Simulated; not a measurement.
**RaCl2 (fluorite): other levels of theory at one geometry**

The task here is to estimate one member of a computed series from the others.

Method: DFT at several levels, plane waves, PAW.

1 further run of the same task is left out (it didn't finish).

## The starting structure

Symmetry: Fm-3m, No. 225, cubic system. The conventional cell has a = 7.565 Å, b = 7.565 Å, c = 7.565 Å, α = 90.00°, β = 90.00°, γ = 90.00°. Ra (site symmetry m-3m) has 8 Cl at 3.28 Å as nearest neighbours. Cl (site symmetry -43m) is surrounded by 4 Ra at 3.28 Å.

Coordinates:

```
CELL_PARAMETERS angstrom
0.00000 3.78226 3.78226
3.78226 0.00000 3.78226
3.78226 3.78226 0.00000
ATOMIC_POSITIONS crystal
Ra 0.00000 0.00000 0.00000
Cl 0.25000 0.25000 0.25000
Cl 0.75000 0.75000 0.75000
```

This cell comes from an earlier session at PBE: 36.071 Å³/atom at 0.01 GPa, on a 8×8×8 mesh, gap on the mesh 5.12 eV.

Levels to run: PBE+SOC; r²SCAN; PBEsol; LDA. Hardware: 2 threads of an x86-64 CPU, shared host.

The first run:

Contents of input.yaml:

```yaml
crystal:
  lattice:
    - [0.0, 3.7822633124, 3.7822633124]
    - [3.7822633124, 0.0, 3.7822633124]
    - [3.7822633124, 3.7822633124, 0.0]
  atoms:
    - { symbol: Ra, position: [0.0, 0.0, 0.0] }
    - { symbol: Cl, position: [0.25, 0.25, 0.25] }
    - { symbol: Cl, position: [0.75, 0.75, 0.75] }
basis:
  ecutwfc: 600
  ecutrho_ratio: 5
kpoints:
  mp_grid: { grid: [8, 8, 8] }
hamiltonian:
  xc: pbe
scf:
  occupations: { method: gaussian, width: 0.05 }
output:
  forces: true
  stress: true
  eigenvalues: true
  populations: true
  dos: { projected: true, de: 0.02 }
magnetization:
  noncollinear: true
  spin_orbit: true
```

The run is started by

```
$ dft run input.yaml --threads 2 --pin off --max-ram 2662MiB --backend cpu --events-out ev --progress --plain --runs-dir out
```

Steps of the session up to this table: PBE+SOC; r²SCAN; PBEsol; LDA.

One table of the session follows, with a row left open; its other results are not shown here.

| level | gap on the mesh (eV) | pressure (GPa) |
| --- | --- | --- |
| PBE | 5.12 | 0.0 |
| LDA | 4.70 | -2.9 |
| PBEsol | 4.97 | -1.6 |
| PBE+SOC | 5.10 | 0.0 |
| r²SCAN | ? | ? |

**Question.** Estimate the row for r²SCAN.

The run gave: gap on the mesh (eV): 5.73; pressure (GPa): -0.4. In the column «gap on the mesh (eV)» it is the highest.

The pressure runs from -2.9 GPa (LDA) to 0.0 GPa (PBE); a negative pressure means that level wants a smaller cell, a positive one a larger cell. The gap is widest with r²SCAN (5.73 eV) and narrowest with LDA (4.70 eV). Total energies of different levels have different zeros and can't be compared.

Wall times with 3 atoms in the input: LDA single point, 12 s; PBEsol single point, 13 s; r2SCAN single point, 23 s; PBE single point, 61 s; PBE single point with spin-orbit coupling, 68 s. They ran on 2 threads (processor not recorded). Each time covers all that its run computed. The program was a development build.
